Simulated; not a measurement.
The calculation used DFT PBE, scalar-relativistic, plane waves, PAW. Cutoff 420 eV, Γ-centred meshes of about 0.25 Å⁻¹ or finer for metals and 0.3 Å⁻¹ for insulators (2π included), Gaussian smearing. No spin polarisation.

All energies are static (0 K, no zero-point motion).

Two forms of Rb₃Zn₂ were relaxed alike.

A.

```yaml
crystal:
  lattice:
    - [8.25878, 0.00000, 0.00000]
    - [-4.12939, 7.15231, 0.00000]
    - [0.00000, 0.00000, 4.80287]
  atoms:
    - { symbol: Rb, position: [0.50000, 0.00000, 0.50000] }
    - { symbol: Rb, position: [0.00000, 0.50000, 0.50000] }
    - { symbol: Rb, position: [0.50000, 0.50000, 0.50000] }
    - { symbol: Zn, position: [0.00000, 0.00000, 0.00000] }
    - { symbol: Zn, position: [0.00000, 0.00000, 0.50000] }
```

B.

```yaml
crystal:
  lattice:
    - [6.53443, 0.00000, 0.00000]
    - [-3.26721, 5.65898, 0.00000]
    - [0.00000, 0.00000, 12.62015]
  atoms:
    - { symbol: Rb, position: [0.33333, 0.66667, 0.91390] }
    - { symbol: Rb, position: [0.66667, 0.33333, 0.41390] }
    - { symbol: Rb, position: [0.66667, 0.33333, 0.08610] }
    - { symbol: Rb, position: [0.33333, 0.66667, 0.58610] }
    - { symbol: Rb, position: [0.33333, 0.66667, 0.25000] }
    - { symbol: Rb, position: [0.66667, 0.33333, 0.75000] }
    - { symbol: Zn, position: [0.00000, 0.00000, 0.00000] }
    - { symbol: Zn, position: [0.00000, 0.00000, 0.50000] }
    - { symbol: Zn, position: [0.00000, 0.00000, 0.25000] }
    - { symbol: Zn, position: [0.00000, 0.00000, 0.75000] }
```

Question: Which form is favoured at zero pressure, and by what margin per atom?

Answer: B is lower, by 19 meV/atom. A has space group P6/mmm (No. 191), 56.7 Å³/atom and no gap on its mesh; B has space group P6_3/mmc (No. 194), 46.7 Å³/atom and no gap. Counting all near atoms (those within 1.25 times the shortest distance at each site; a plus sign parts nearer from farther groups; a slash parts the counts of unlike sites), A has Rb 6+6, Zn 2 and B has Rb 3+8/14, Zn 2+3/2+6. The denser one is the lower, and pressure would at first widen the difference. Even the lower one lies +0.19 eV/atom against the reference forms of the elements (uncorrected), so neither is stable at this level. In A, around Rb lie 4 Rb at 4.13 Å, 2 Zn at 4.13 Å, 4 Zn at 4.78 Å and 2 Rb at 4.80 Å; around Zn on its first site lie 2 Zn at 2.40 Å and 12 Rb at 4.78 Å; Zn on its second site has 2 Zn at 2.40 Å and 6 Rb at 4.13 Å. In B, around Rb on a site of symmetry 3m lie 3 Zn at 3.93 Å, 8 Rb at 4.14–4.35 Å and 3 Zn at 4.30 Å; Rb on a site of symmetry -6m2 is surrounded by 3 Zn at 3.77 Å and 8 Rb at 4.24–4.30 Å; Zn on a site of symmetry -3m is surrounded by 2 Zn at 3.16 Å and 6 Rb at 3.93 Å; 1 more site not described. Both come from trial cells of a structure search, whose lowest cell (R-3c, 55.1 Å³/atom) lies 48 meV/atom below the lower of the two.

For metals, differences of a few meV/atom aren't resolved. Cells relaxed within their symmetry can be saddle points. Some candidate types were left out of the draw beforehand, so a known form may be missing.

Time and hardware: 3 of the runs behind this (PBE cell relaxation; inputs of 5 to 10 atoms) needed 64 s to 9 min of wall time each, on one thread of Arm Neoverse V1. Launch command: `dft run input.yaml --threads 1 --pin off --max-ram 2560MiB --backend cpu --events-out ev --progress --plain --runs-dir out`. The hosts were shared, and the program was a development build.
